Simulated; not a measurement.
# AlGaN2: the cell at several levels of theory, part 2 of 2

The system is an ordered 4-atom cell of AlGaN2 on the zincblende lattice (R3m), a generated structure that needn't be the ground state.

Plane waves. The steps go on from the part before.

## 3. r2SCAN: cell and atoms

It starts from the cell of step 2.

The input, input.yaml:

```yaml
crystal:
  lattice:
    - [1.5825154789, 0.9136657377, 5.1680135803]
    - [-1.5825154789, 0.9136657377, 5.1680135803]
    - [0.0, -1.8273314754, 5.1680135803]
  atoms:
    - { symbol: Al, position: [1.0002692324, 0.0002692324, 0.0002692324] }
    - { symbol: Ga, position: [0.4998172926, 0.4998172926, 0.4998172926] }
    - { symbol: "N", position: [0.3721375393, 0.3721375393, 0.3721375393] }
    - { symbol: "N", position: [0.8777759357, 0.8777759357, 0.8777759357] }
kpoints:
  mp_grid: { grid: [8, 8, 8] }
hamiltonian:
  xc: r2scan
scf:
  occupations: { method: fermi_dirac, width: 0.02 }
relax:
  f_tol: 0.005
  cell: {}
```

What it wrote:

```text
Warning: RAYON_NUM_THREADS=2 ignored (pool sized by the plan → 2); use --threads N
basis.fft_grid_basis auto: the FFT boxes are laid along the combinations [[1, 0, -1], [0, 1, -1], [0, 0, 1]] of the cell's own vectors, 3.165, 3.165 and 5.482 Å long. The dense box has 24×24×40 points. Along the cell's own vectors, as sized, it would have 40×40×40, 2.78 times as many. Of the 6 symmetry operations that the crystal satisfies within crystal.symmetry.tolerance (time reversal apart; of a slab, those that keep its plane) the dense box along the cell's own vectors carries 6, and the one as laid loses 4 of those. basis.fft_grid_basis: typed keeps the cell's own vectors: state it where this run's energies or levels are differenced outside the engine with another run's, or held beside a run that keeps those vectors.
Engine: dft, x86_64-unknown-linux-gnu
Pseudopotentials: kind: paw
Pseudopotential: Al, paw, valence charge 3, recommended cutoff 500 eV (meta_gga), Al.paw
Pseudopotential: Ga, paw, valence charge 13, recommended cutoff 500 eV (meta_gga), Ga.paw
Pseudopotential: N, paw, valence charge 5, recommended cutoff 500 eV (meta_gga), N.paw
Functional definition: r2SCAN
  parameter k0 = 0.174
  parameter k1 = 0.065
  parameter a1 = 4.9479
  exchange = r2scan_x(k0 = k0, k1 = k1, a1 = a1)
  correlation = r2scan_c
Crystal: 4 atoms, lattice volume = 44.834 Å³
Basis set: ecut = 500 eV, 1105 PW (Γ), FFT grids on a1−a3, a2−a3, a3, exchange–correlation on 96×96×160 points (64 copies of the dense FFT grid, shifted against one another)
Bands: 17, of which v1, the nominal top of the filled ones, is band 13 counted from 1 (12 counted from 0)
Symmetry: 6 space group operations
Space group: R3m (ITA 160), of the structure as read, at distance tolerance 3.6e-5 Å
k-points: 65 of 512 (time reversal used)
Non-local potential: Al, projectors of the file, l = 0: 2, l = 1: 2, l = 2: 1
Non-local potential: Ga, projectors of the file, l = 0: 2, l = 1: 2, l = 2: 3, l = 3: 1
Non-local potential: N, projectors of the file, l = 0: 2, l = 1: 2, l = 2: 1
PAW form: soft (Blöchl's): semilocal exchange-correlation on the pseudo side does not see the compensation charge
PAW frozen core: Al, regenerated for the run's functional (the file was generated under x = pbe(κ = 0.804, μ = 0.2195149727645171), c = pbe(β = 0.06672455060314922))
PAW frozen core: Ga, regenerated for the run's functional (the file was generated under x = pbe(κ = 0.804, μ = 0.2195149727645171), c = pbe(β = 0.06672455060314922))
PAW frozen core: N, regenerated for the run's functional (the file was generated under x = pbe(κ = 0.804, μ = 0.2195149727645171), c = pbe(β = 0.06672455060314922))
PAW one-centre angular grid: Al, 302 points (default); XC on 160 Gauss nodes
PAW one-centre angular grid: Ga, 590 points (default); XC on 160 Gauss nodes
PAW one-centre angular grid: N, 302 points (default); XC on 160 Gauss nodes
Initial density: superposition of atomic densities (neutral atoms: chi_scale 0, normalization atom), corrected by the library's trained network
Initial wavefunctions: pseudopotential atomic-orbital guess
Functional: x = r2scan, c = r2scan; τ floored in thin density (d = 2e-4 eV/Å³)
SCF iter   1: F=—  HF=-5104.677857 eV  |F-HF|=—  |Δ(HF+E_count)|=         —  Δρ=9.78e-3  dr2=2.71e-2  dr2_τ=2.29e-1  ethr=1.77e-3  ⟨swp⟩=6.0  Hψ=5859  notcnv=0
preconditioner: auto → none  [insulator: Δε(μ)=2.992 eV  Ē_g=16.521 eV  σ=0.020 eV  W_gap=1.00  n_scr=16 (ndim 8)  ℏωp=28.3 eV  f_vac=0.000  D(μ)=0.00/eV (n_scr^D=0)  ε∞_Penn≈3.9]
SCF iter   2: F=—  HF=-5104.772286 eV  |F-HF|=—  |Δ(HF+E_count)|=   9.44e-2  Δρ=4.48e-3  dr2=5.30e-3  dr2_τ=2.67e-4  ethr=1.04e-4  ⟨swp⟩=3.0  Hψ=2979  notcnv=0
SCF iter   3: F=—  HF=-5104.772052 eV  |F-HF|=—  |Δ(HF+E_count)|=   2.33e-4  Δρ=2.72e-3  dr2=1.37e-3  dr2_τ=1.06e-4  ethr=2.04e-5  ⟨swp⟩=2.0  Hψ=2094  notcnv=0
SCF iter   4: F=—  HF=-5104.772040 eV  |F-HF|=—  |Δ(HF+E_count)|=   1.27e-5  Δρ=7.88e-4  dr2=3.10e-4  dr2_τ=6.41e-5  ethr=5.27e-6  ⟨swp⟩=2.3  Hψ=1944  notcnv=0
SCF iter   5: F=—  HF=-5104.771979 eV  |F-HF|=—  |Δ(HF+E_count)|=   6.06e-5  Δρ=2.03e-4  dr2=1.82e-5  dr2_τ=2.45e-6  ethr=1.19e-6  ⟨swp⟩=2.0  Hψ=1712  notcnv=0
SCF iter   6: F=—  HF=-5104.771977 eV  |F-HF|=—  |Δ(HF+E_count)|=   2.16e-6  Δρ=6.24e-5  dr2=1.15e-6  dr2_τ=1.47e-7  ethr=7.00e-8  ⟨swp⟩=2.3  Hψ=1617  notcnv=0
SCF iter   7: F=—  HF=-5104.771977 eV  |F-HF|=—  |Δ(HF+E_count)|=   6.76e-8  Δρ=2.68e-5  dr2=2.38e-7  dr2_τ=8.85e-9  ethr=4.44e-9  ⟨swp⟩=2.0  Hψ=1495  notcnv=0
SCF iter   8: F=-5104.771977 eV  HF=-5104.771977 eV  |F-HF|=5.42e-10  |Δ(HF+E_count)|=   1.74e-8  Δρ=3.48e-6  dr2=1.91e-9  dr2_τ=1.30e-10  ethr=3.85e-10  ⟨swp⟩=4.0  Hψ=3661  notcnv=0
SCF 1 converged in 8 iterations: F = -5104.771977 eV  dr2 = 1.91e-9
relax step   1: F+E_penalty+E_count = -5104.77197697 eV  Δ(F+E_penalty+E_count) = +0.000e0 eV  max|allowed force component| = 7.834e-2 eV/Å  Δτ_max = 0.0000 Å  P = -5.415 GPa  Ω = 44.834 Å³  (8 SCF iters, dr2 threshold 1.00e-7 eV, accepted)
Crystal: 4 atoms, lattice volume = 44.102 Å³
Initial density: handed on by an earlier stage of this run
Initial wavefunctions: those handed on with the density
iter 1 solved again at ethr=1.66e-5 eV; its pass at ethr=3.10e-3 eV (dr2=4.31e-3 eV) is discarded
SCF iter   1: F=—  HF=-5104.788202 eV  |F-HF|=—  |Δ(HF+E_count)|=         —  Δρ=2.94e-3  dr2=4.33e-3  dr2_τ=3.39e-3  ethr=1.66e-5  ⟨swp⟩=1.0  Hψ=5936  notcnv=0
automatic band count: iteration 1 solves 16 bands in place of 17: the levels show a gap, and the empty bands left out lie too high to hold charge; the band table lists the bands solved (type scf.n_extra_bands for more)
preconditioner: auto → none  [insulator: Δε(μ)=3.137 eV  Ē_g=15.794 eV  σ=0.020 eV  W_gap=1.00  n_scr=16 (ndim 8)  ℏωp=28.5 eV  f_vac=0.000  D(μ)=0.00/eV (n_scr^D=0)  ε∞_Penn≈4.3]
SCF iter   2: F=—  HF=-5104.790295 eV  |F-HF|=—  |Δ(HF+E_count)|=   2.09e-3  Δρ=9.44e-4  dr2=2.20e-4  dr2_τ=1.60e-4  ethr=1.66e-5  ⟨swp⟩=2.0  Hψ=2080  notcnv=0
SCF iter   3: F=—  HF=-5104.790296 eV  |F-HF|=—  |Δ(HF+E_count)|=   1.71e-6  Δρ=3.31e-4  dr2=4.09e-5  dr2_τ=3.13e-6  ethr=8.47e-7  ⟨swp⟩=2.0  Hψ=1712  notcnv=0
SCF iter   4: F=—  HF=-5104.790306 eV  |F-HF|=—  |Δ(HF+E_count)|=   1.01e-5  Δρ=2.37e-4  dr2=2.71e-5  dr2_τ=3.07e-6  ethr=1.57e-7  ⟨swp⟩=2.1  Hψ=1806  notcnv=0
SCF iter   5: F=—  HF=-5104.790301 eV  |F-HF|=—  |Δ(HF+E_count)|=   5.94e-6  Δρ=5.53e-5  dr2=1.18e-6  dr2_τ=1.11e-7  ethr=1.04e-7  ⟨swp⟩=2.1  Hψ=1459  notcnv=0
SCF iter   6: F=-5104.790300 eV  HF=-5104.790300 eV  |F-HF|=1.77e-8  |Δ(HF+E_count)|=   2.80e-7  Δρ=1.78e-5  dr2=7.75e-8  dr2_τ=3.75e-9  ethr=1.54e-9  ⟨swp⟩=4.0  Hψ=3785  notcnv=0
SCF 2 converged in 6 iterations: F = -5104.790300 eV  dr2 = 7.75e-8
relax step   2: F+E_penalty+E_count = -5104.79030025 eV  Δ(F+E_penalty+E_count) = -1.832e-2 eV  max|allowed force component| = 9.945e-3 eV/Å  Δτ_max = 0.0029 Å  P = -2.315 GPa  Ω = 44.102 Å³  energy of the carried Pulay correction = +3.123e-4 eV  (6 SCF iters, dr2 threshold 4.00e-7 eV, accepted)
Crystal: 4 atoms, lattice volume = 43.570 Å³
iter 1 solved again at ethr=9.02e-6 eV; its pass at ethr=3.10e-3 eV (dr2=2.35e-3 eV) is discarded
SCF iter   1: F=—  HF=-5104.793141 eV  |F-HF|=—  |Δ(HF+E_count)|=         —  Δρ=2.17e-3  dr2=2.32e-3  dr2_τ=1.68e-3  ethr=9.02e-6  ⟨swp⟩=1.1  Hψ=5408  notcnv=0
automatic band count: iteration 1 solves 16 bands in place of 17: the levels show a gap, and the empty bands left out lie too high to hold charge; the band table lists the bands solved (type scf.n_extra_bands for more)
preconditioner: auto → none  [insulator: Δε(μ)=3.225 eV  Ē_g=15.877 eV  σ=0.020 eV  W_gap=1.00  n_scr=16 (ndim 8)  ℏωp=28.7 eV  f_vac=0.000  D(μ)=0.00/eV (n_scr^D=0)  ε∞_Penn≈4.3]
SCF iter   2: F=—  HF=-5104.794238 eV  |F-HF|=—  |Δ(HF+E_count)|=   1.10e-3  Δρ=6.90e-4  dr2=1.11e-4  dr2_τ=8.34e-5  ethr=8.94e-6  ⟨swp⟩=2.0  Hψ=2080  notcnv=0
SCF iter   3: F=—  HF=-5104.794241 eV  |F-HF|=—  |Δ(HF+E_count)|=   3.58e-6  Δρ=2.46e-4  dr2=2.19e-5  dr2_τ=1.69e-6  ethr=4.25e-7  ⟨swp⟩=2.0  Hψ=1684  notcnv=0
SCF iter   4: F=—  HF=-5104.794247 eV  |F-HF|=—  |Δ(HF+E_count)|=   5.49e-6  Δρ=1.75e-4  dr2=1.45e-5  dr2_τ=1.52e-6  ethr=8.43e-8  ⟨swp⟩=2.2  Hψ=1830  notcnv=0
SCF iter   5: F=—  HF=-5104.794244 eV  |F-HF|=—  |Δ(HF+E_count)|=   3.38e-6  Δρ=4.29e-5  dr2=7.32e-7  dr2_τ=6.36e-8  ethr=5.56e-8  ⟨swp⟩=2.3  Hψ=1565  notcnv=0
SCF iter   6: F=-5104.794243 eV  HF=-5104.794243 eV  |F-HF|=3.07e-8  |Δ(HF+E_count)|=   1.76e-7  Δρ=1.62e-5  dr2=7.60e-8  dr2_τ=3.92e-9  ethr=1.54e-9  ⟨swp⟩=4.0  Hψ=3754  notcnv=0
SCF 3 converged in 6 iterations: F = -5104.794243 eV  dr2 = 7.60e-8
relax step   3: F+E_penalty+E_count = -5104.79424335 eV  Δ(F+E_penalty+E_count) = -3.943e-3 eV  max|allowed force component| = 6.123e-3 eV/Å  Δτ_max = 0.0004 Å  P = +0.105 GPa  Ω = 43.570 Å³  energy of the carried Pulay correction = +5.423e-4 eV  (6 SCF iters, dr2 threshold 4.00e-7 eV, accepted)
Crystal: 4 atoms, lattice volume = 43.593 Å³
iter 1 solved again at ethr=2.32e-8 eV; its pass at ethr=3.10e-3 eV (dr2=6.03e-6 eV) is discarded
SCF iter   1: F=—  HF=-5104.794240 eV  |F-HF|=—  |Δ(HF+E_count)|=         —  Δρ=1.14e-4  dr2=6.01e-6  dr2_τ=4.14e-6  ethr=2.32e-8  ⟨swp⟩=1.1  Hψ=5264  notcnv=0
automatic band count: iteration 1 solves 16 bands in place of 17: the levels show a gap, and the empty bands left out lie too high to hold charge; the band table lists the bands solved (type scf.n_extra_bands for more)
preconditioner: auto → none  [insulator: Δε(μ)=3.213 eV  Ē_g=15.861 eV  σ=0.020 eV  W_gap=1.00  n_scr=16 (ndim 8)  ℏωp=28.7 eV  f_vac=0.000  D(μ)=0.00/eV (n_scr^D=0)  ε∞_Penn≈4.3]
SCF iter   2: F=—  HF=-5104.794242 eV  |F-HF|=—  |Δ(HF+E_count)|=   2.14e-6  Δρ=3.43e-5  dr2=3.15e-7  dr2_τ=1.99e-7  ethr=2.31e-8  ⟨swp⟩=2.0  Hψ=1875  notcnv=0
SCF iter   3: F=—  HF=-5104.794242 eV  |F-HF|=—  |Δ(HF+E_count)|=   2.21e-8  Δρ=1.47e-5  dr2=5.73e-8  dr2_τ=3.33e-9  ethr=1.39e-10  ⟨swp⟩=5.0  Hψ=4043  notcnv=0
SCF iter   4: F=-5104.794242 eV  HF=-5104.794242 eV  |F-HF|=2.57e-8  |Δ(HF+E_count)|=   1.18e-8  Δρ=7.79e-6  dr2=3.16e-8  dr2_τ=3.59e-9  ethr=1.39e-10  ⟨swp⟩=4.0  Hψ=3703  notcnv=0
SCF 4 converged in 4 iterations: F = -5104.794242 eV  dr2 = 3.16e-8
relax step   4: F+E_penalty+E_count = -5104.79424198 eV  Δ(F+E_penalty+E_count) = +1.372e-6 eV  max|allowed force component| = 1.139e-3 eV/Å  Δτ_max = 0.0002 Å  P = -0.003 GPa  Ω = 43.593 Å³  energy of the carried Pulay correction = +5.323e-4 eV  (4 SCF iters, dr2 threshold 3.61e-8 eV, accepted)
Initial wavefunctions: pseudopotential atomic-orbital guess (no wavefunctions were taken with the density)
iter 1 solved again at ethr=2.44e-8 eV; its pass at ethr=3.10e-3 eV (dr2=6.34e-6 eV) is discarded
SCF iter   1: F=—  HF=-5104.793717 eV  |F-HF|=—  |Δ(HF+E_count)|=         —  Δρ=5.76e-5  dr2=3.11e-7  dr2_τ=3.62e-7  ethr=2.44e-8  ⟨swp⟩=3.0  Hψ=9137  notcnv=0
preconditioner: auto → none  [insulator: Δε(μ)=3.214 eV  Ē_g=16.612 eV  σ=0.020 eV  W_gap=1.00  n_scr=16 (ndim 8)  ℏωp=28.7 eV  f_vac=0.000  D(μ)=0.00/eV (n_scr^D=0)  ε∞_Penn≈4.0]
SCF iter   2: F=—  HF=-5104.793717 eV  |F-HF|=—  |Δ(HF+E_count)|=   2.42e-7  Δρ=3.20e-5  dr2=1.29e-7  dr2_τ=3.05e-8  ethr=1.20e-9  ⟨swp⟩=2.0  Hψ=1907  notcnv=0
SCF iter   3: F=—  HF=-5104.793717 eV  |F-HF|=—  |Δ(HF+E_count)|=   1.15e-7  Δρ=1.42e-5  dr2=9.94e-8  dr2_τ=1.29e-8  ethr=4.95e-10  ⟨swp⟩=2.0  Hψ=1950  notcnv=0
SCF iter   4: F=—  HF=-5104.793717 eV  |F-HF|=—  |Δ(HF+E_count)|=   2.68e-8  Δρ=2.48e-6  dr2=1.22e-9  dr2_τ=2.97e-10  ethr=3.82e-10  ⟨swp⟩=2.0  Hψ=1727  notcnv=0
SCF iter   5: F=—  HF=-5104.793717 eV  |F-HF|=—  |Δ(HF+E_count)|=  9.25e-10  Δρ=9.25e-7  dr2=1.70e-10  dr2_τ=2.46e-11  ethr=4.68e-12  ⟨swp⟩=2.0  Hψ=1916  notcnv=0
SCF iter   6: F=-5104.793717 eV  HF=-5104.793717 eV  |F-HF|=5.46e-12  |Δ(HF+E_count)|=  9.46e-11  Δρ=2.88e-7  dr2=2.31e-11  dr2_τ=4.01e-12  ethr=1.00e-12  ⟨swp⟩=4.0  Hψ=3896  notcnv=0
SCF 5 converged in 6 iterations: F = -5104.793717 eV  dr2 = 2.31e-11
relax step   5: F+E_penalty+E_count = -5104.79371728 eV  Δ(F+E_penalty+E_count) = +5.247e-4 eV  max|allowed force component| = 1.084e-3 eV/Å  Δτ_max = 0.0000 Å  P = -0.004 GPa  Ω = 43.593 Å³  stress off target by 1.27e-2 GPa  SCF on the basis re-selected at this cell (its energy is not comparable with the rows above)  (6 SCF iters)
basis re-selected at this cell: Δ(F+E_penalty+E_count) = +5.247e-4 eV, ΔP = -0.001 GPa vs the last step (what re-selecting the basis moved, of the pressure what is left beyond the Pulay correction that the steps carried, after the strain that the cell walked since its last selection, with what the two solves' SCF thresholds leave and, on support functions, any second-order correction that the steps lacked; it is no measure of the basis error at this ecutwfc). This SCF's stress stands 1.27e-2 GPa from its target on what of the cell is left free (relax.cell.stress_tol is 5.00e-2 GPa) and its largest allowed force component is 1.08e-3 eV/Å (relax.f_tol is 5.00e-3 eV/Å): within both
SCF converged after 6 iterations
Free energy (F): -5104.793717 eV
Harris-Foulkes:  -5104.793717 eV  (|F-HF|=5.46e-12)
Internal energy: -5104.793717 eV  (E = F + TS)
E sigma→0 (E₀):  -5104.793717 eV
Fermi energy:    9.921859 eV
--- Per-component energies (eV) ---
  E_band       = -11.788563
  E_kinetic    = 407.479165
  E_local      = -2560.178954  (includes V_loc(G=0)·N_el)
  E_nonlocal   = 530.603367
  E_hartree    = 1167.170766
  E_xc         = -220.626830
  E_vxc        = -262.810908  (∫ρ·V_xc dr)
  E_paw        = -2739.550093  (= ΣΔE_a)
  E_vpaw       = -475.476359  (= ΣTr[D̂ρ^β])
  E_aug_tail   = -0.000015  (compensation charges beyond the density's cutoff)
  E_vtau       = 14.253690  (kinetic-family band-sum trace: ∫τ·v_τ [+ j·A + Jᵃ·Aᵃ] dr)
  E_ewald      = -1688.918817
  E_core_change = -0.772307  (= ΣΔE_core)
  E_smearing   = -0.000000  (= −TS)
  E_closure    = 0.000000  (closes the sum)
  Σ components = -5104.793717   (vs F -5104.793717, Δ=0.00e0)
--- Forces (eV/Å), atoms counted from 1 ---
  atom   1  Al     0.00000000     0.00000000     0.00054033
  atom   2  Ga     0.00000000     0.00000000    -0.00111226
  atom   3  N     -0.00000000    -0.00000000     0.00001646
  atom   4  N      0.00000000    -0.00000000     0.00044193
  max |Σ_I F_I| component: 1.14e-4 eV/Å
--- Stress (GPa, compression-positive) ---
        0.000918       0.000000       0.000000
        0.000000       0.000918       0.000000
        0.000000       0.000000      -0.012711
  P = ⅓ Tr σ = -0.0036 GPa (-0.036 kbar)
--- Relaxed structure (4 steps of the walk, 4 accepted, 1 SCFs on fresh bases) ---
  F+E_penalty+E_count = -5104.79371728 eV   max|allowed force component| = 1.084e-3 eV/Å   (the final SCF, on the basis selected at the relaxed cell)
  cell:  # Å, volume = 43.5927 Å³
    - [1.5677238944599852, 0.9051258124814807, 5.120161348696269]
    - [-1.5677238944599852, 0.9051258124814807, 5.120161348696269]
    - [-1.0566953833128186e-33, -1.810251624962962, 5.120161348696269]
  atoms:
    - { symbol: Al, position: [1.0002576467832491, 0.00025764678324941004, 0.000257646783249299] }
    - { symbol: Ga, position: [0.4997971944226026, 0.4997971944226026, 0.49979719442260256] }
    - { symbol: N, position: [0.37234282013141334, 0.37234282013141334, 0.37234282013141334] }
    - { symbol: N, position: [0.8776023386627345, 0.8776023386627345, 0.8776023386627345] }
```

Run time: 29 s. Hardware: 2 threads of an x86-64 CPU, shared host; peak memory 0.64 GiB.

The path of the relaxation:

```tsv
step	energy change (meV/atom)	largest force (eV/Å)	pressure (GPa)	volume (Å³/atom)
1	0.0	0.0783	-5.41	11.209
2	-4.6	0.0099	-2.31	11.025
3	-5.6	0.0061	0.10	10.892
4	-5.6	0.0011	0.00	10.898
5	-5.4	0.0011	0.00	10.898
```

Step 5 solves the same cell on a plane-wave basis chosen anew, so the energy can jump there without a move.

The table lists every geometry solved, with passes on a fresh basis, whose energies don't compare exactly with the rows above.

|  | before | after | change |
| --- | --- | --- | --- |
| a (Å) | 3.165 | 3.135 | -0.93 % |
| c (Å) | 15.504 | 15.360 | -0.93 % |
| volume (Å³/atom) | 11.209 | 10.898 | -2.77 % |
| shortest distance (Å) | 1.899 | 1.884 | -0.79 % |
| space group | R3m | R3m | same |

## 4. All levels compared

The summary covers parts 1 to 2.

```
 level  a (Å)   c (Å)  volume (Å³/atom)  space group  SCF geometries
   PBE  3.165  15.504            11.209          R3m              11
r2SCAN  3.135  15.360            10.898          R3m               5
```

What this shows: The first relaxation changed the volume by +23.7 % from the start. r2SCAN gives the smallest cell and PBE the largest; they differ by 2.8 % in volume, a mean of 0.9 % in length. The meshes differ: PBE 10×10×10, r2SCAN 8×8×8.
